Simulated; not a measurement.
# SrCoO3: the lowest state among those tried

System: SrCoO3, an unrelaxed test cell, picked because its SCF is hard; the cell holds 5 atoms.

```yaml
crystal:
  lattice:
    - [3.84000, 0.00000, 0.00000]
    - [0.00000, 3.84000, 0.00000]
    - [0.00000, 0.00000, 3.84000]
  atoms:
    - { symbol: Sr, position: [0.00000, 0.00000, 0.00000] }
    - { symbol: Co, position: [0.50000, 0.50000, 0.50000] }
    - { symbol: O, position: [0.50000, 0.50000, 0.00000] }
    - { symbol: O, position: [0.50000, 0.00000, 0.50000] }
    - { symbol: O, position: [0.00000, 0.50000, 0.50000] }
```

Atoms are numbered from 1 in the order listed.

Level of theory: DFT, PBE+U, norm-conserving potentials, plane waves, scalar-relativistic.

```json
{
  "Hubbard term (Dudarev form)": "U − J = 3.3 eV on Co d",
  "Plane-wave cutoff": "1306 eV",
  "k-point mesh": "6×6×6 (Γ-centred)",
  "Occupations": "Gaussian smearing, 0.1 eV",
  "Valence electrons": "45"
}
```

Moments by site are taken inside atomic spheres; the rest lies between them.

A static U favours moments and orbital order; the result depends on U and need not be the measured state. With one magnetic atom in the cell its copies can only be parallel; orders in a larger cell may lie lower.

The mesh is too coarse to rank close states of a metal with certainty: differences of some tens of meV/atom may change, at times in sign.

“Lowest” means lowest among the runs made in this cell. No run without spin polarisation was made.

The default search runs further SCF cycles only where the state itself hints at a lower one. The standard search may start further SCF runs from other orders; the lowest state can still be missed. With a search on, the program may also reshape the start on open shells. Ends within 0.2 meV/atom and 0.1 μB count as one state.

Q: The cell was converged 4 times from various starts and settings. Describe the lowest state found.

A: Spin-polarised, site moments Co2 2.38 μB, total 3.08 μB per cell. It was reached from: standard search for lower states [Co2 3.00 μB].

Q: Start: occupation matrices typed (Co2 up diagonal 0.9 0.95 0.95 0.6 0.95, Co2 down diagonal 0.3 0.9 0.3 0.3 0.9), default search for lower states [spin density started apart from these, at Co2 3.00 μB]. Give the end state and its height above the lowest.

A: It converges in 94 iterations to a state 10.8 meV/atom above the lowest: spin-polarised, site moments Co2 2.40, O3 0.23 μB, total 3.05 μB per cell.

Of two timed runs behind this (PBE+U single point; inputs of 5 atoms), the shorter took 5.7 min of wall time and the longer 11 min, on 2 threads (processor not recorded). The program was a development build.
